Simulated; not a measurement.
Runs of the program on CuO. Symmetry: P4/nmm, No. 129, tetragonal system. The conventional cell has a = 3.175 Å, b = 3.175 Å, c = 4.650 Å, α = 90.00°, β = 90.00°, γ = 90.00°. Around Cu (site symmetry -4m2) lie 4 O at 2.02 Å and 4 Cu at 2.25 Å. O (site symmetry 4mm) is surrounded by 4 Cu at 2.02 Å. The cell was built by a generator and needn't be a form met in nature.

| task | level | U | cell | k mesh | points for each segment of the path | hubbard projectors | double counting | mesh quality | gap on the mesh (eV) | pressure (GPa) | largest force (eV/Å) |
| --- | --- | --- | --- | --- | --- | --- | --- | --- | --- | --- | --- |
| band structure | RPBE | - | as given | 8 × 8 × 6 | 14 | - | - | not flagged | none | 21.5 | 0.68 |
| phonons | PBE | - | as given | 7 × 7 × 5 | - | - | - | not flagged | none | - | - |
| single point | PBE | - | as given | 15 × 15 × 10 | - | - | - | not flagged | none | (c) | 0.90 |
| band structure | BLYP | - | as given | 5 × 5 × 4 | 14 | - | - | coarse | none | 22.4 | 0.60 |
| relaxation of cell and atoms | LDA | - | relaxed | 8 × 8 × 6 | - | - | - | not flagged | none | 0.0 | - |
| band structure | PBE+U | Cu d U = 6 eV | as given | 8 × 8 × 6 | 14 | ortho-atomic (the default) | fll (the default) | not flagged | none | 19.4 | 0.20 |
| density of states | LDA | - | as given | 8 × 8 × 6 | - | - | - | not flagged | none | (a) | (d) |
| band structure | revPBE | - | as given | 5 × 5 × 4 | 14 | - | - | coarse | none | 20.3 | (b) |

Alike in all rows: potentials or basis built-in PAW; no spin polarisation; cutoff (eV) 420; smearing fermi-dirac 0.05 eV.

Question: Fill in the values left out.

Answer: (a) 3.9; (b) 0.74; (c) 16.8; (d) 1.70.

Caveats: some runs use coarse meshes; the run has no spin polarisation; semilocal functionals often make such compounds metallic where correlation or magnetic order opens a gap, which also shifts bond lengths (some runs); the PAW data sets come from PBE, with cores solved anew for the run's functional, which leaves a small shift of forces and pressure (some runs); the potentials were made for another functional, which shifts forces and pressure (some runs); so large a pressure means that the cell lies far from this level's equilibrium, or that cutoff or potentials fall short (some runs); some modes are imaginary (some runs); the plane-wave basis is chosen anew once the cell has moved, so the energies of steps on either side of that aren't comparable (some runs).

A k mesh can miss the band edges.

A gap of «none» marks a metal or a gap under the smearing width.

Not every run made on this cell is shown here.

Timing: 8 timed runs behind this took 2.7 to 68 s of wall time each (median 6 s), on 2 threads of various AMD EPYC and Arm Neoverse processors. Among them: BLYP band structure (4 atoms), 2.7 s; revPBE band structure (4 atoms), 3.9 s; RPBE band structure (4 atoms), 5 s; PBE single point (4 atoms), 11 s; PBE phonon run, 25 s; LDA cell relaxation (4 atoms), 68 s. Launch command: `dft run input.yaml --threads 2 --pin off --max-ram 5632MiB --backend cpu --events-out ev --progress --plain --runs-dir out`. Each time covers all that its run computed. The hosts were shared, and the program was a development build.
